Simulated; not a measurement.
Level of theory: DFT PBE, scalar-relativistic, plane waves, PAW. All cells share a 420 eV cutoff and Γ-centred k meshes spaced at most about 0.3 Å⁻¹ (about 0.25 or finer for metals, 2π included). No spin polarisation.

Each guess is relaxed in cell and atoms at zero pressure, on a coarse mesh first where it starts far from rest and then on a converged one. The steps can't lower the symmetry of the start, but it can rise. Energies are static (0 K, no zero-point motion).

Two unrelaxed guesses for SbS5:

A.

```cif
data_structure
_symmetry_space_group_name_H-M 'R32:H'
_symmetry_Int_Tables_number 155
_cell_length_a 6.0241
_cell_length_b 6.0241
_cell_length_c 17.0169
_cell_angle_alpha 90.000
_cell_angle_beta 90.000
_cell_angle_gamma 120.000
_cell_volume 534.80
loop_
_atom_site_label
_atom_site_type_symbol
_atom_site_symmetry_multiplicity
_atom_site_Wyckoff_symbol
_atom_site_fract_x
_atom_site_fract_y
_atom_site_fract_z
_atom_site_occupancy
Sb1 Sb 3 b 0.33333 0.66667 0.16667 1
S1 S 9 d 0.66591 0.00000 0.00000 1
S2 S 6 c 0.00000 0.00000 0.16713 1
```

B.

```cif
data_structure
_symmetry_space_group_name_H-M 'P6/mmm'
_symmetry_Int_Tables_number 191
_cell_length_a 5.9587
_cell_length_b 5.9587
_cell_length_c 4.8137
_cell_angle_alpha 90.000
_cell_angle_beta 90.000
_cell_angle_gamma 120.000
_cell_volume 148.02
loop_
_atom_site_label
_atom_site_type_symbol
_atom_site_symmetry_multiplicity
_atom_site_Wyckoff_symbol
_atom_site_fract_x
_atom_site_fract_y
_atom_site_fract_z
_atom_site_occupancy
Sb1 Sb 1 a 0.00000 0.00000 0.00000 1
S1 S 2 c 0.33333 0.66667 0.00000 1
S2 S 3 g 0.50000 0.00000 0.50000 1
```

Question: Do they relax into the same structure? If not, which is lower?

Answer: No. A ends lower, by 0.50 eV/atom. A: R32 at 29.7 Å³/atom → R-3m at 24.6 Å³/atom; B: P6/mmm at 24.7 Å³/atom → P6/mmm at 20.0 Å³/atom. Counting S atoms around Sb (those within 1.25 times the shortest such distance or 1.15 times the sum of covalent radii, 1.27 where that leaves under three; a plus sign parts nearer from farther groups; the shortest distance is added where it exceeds 1.18 times the sum of covalent radii), the end of A has Sb 6+2 and the end of B has Sb 18 from 3.7 Å. The end of A holds S–S nets (shortest 2.36 Å); in the end of B the shortest S–S distance is 2.49 Å, near bonding range too. End of A. Conventional cell: a = 6.907 Å, c = 10.729 Å. Sb is surrounded by 6 S at 2.68 Å and 2 S at 3.05 Å; S on a site of symmetry 2/m is surrounded by 2 S at 2.36 Å and 2 Sb at 2.68 Å; S on a site of symmetry 3m is surrounded by 3 S at 2.36 Å and 1 Sb at 3.05 Å. End of B. Conventional cell: a = 6.560 Å, c = 3.224 Å. Sb is surrounded by 2 Sb at 3.22 Å and 18 S at 3.65–3.79 Å; S on a site of symmetry -6m2 has 6 S at 2.49 Å; S on a site of symmetry mmm has 4 S at 2.49 Å, 6 S at 3.22–3.28 Å and 4 Sb at 3.65 Å.

Ends held by symmetry can be saddle points. Even the lowest of the cells shown lies +0.25 eV/atom against the elements. These runs have no spin–orbit coupling, which can matter for Sb. In R-3m, P6/mmm an odd number of electrons in the primitive cell allows no gap without spin; a larger cell or a magnetic state could open one. Some types were kept out of the candidates beforehand, so the set may lack a known form.
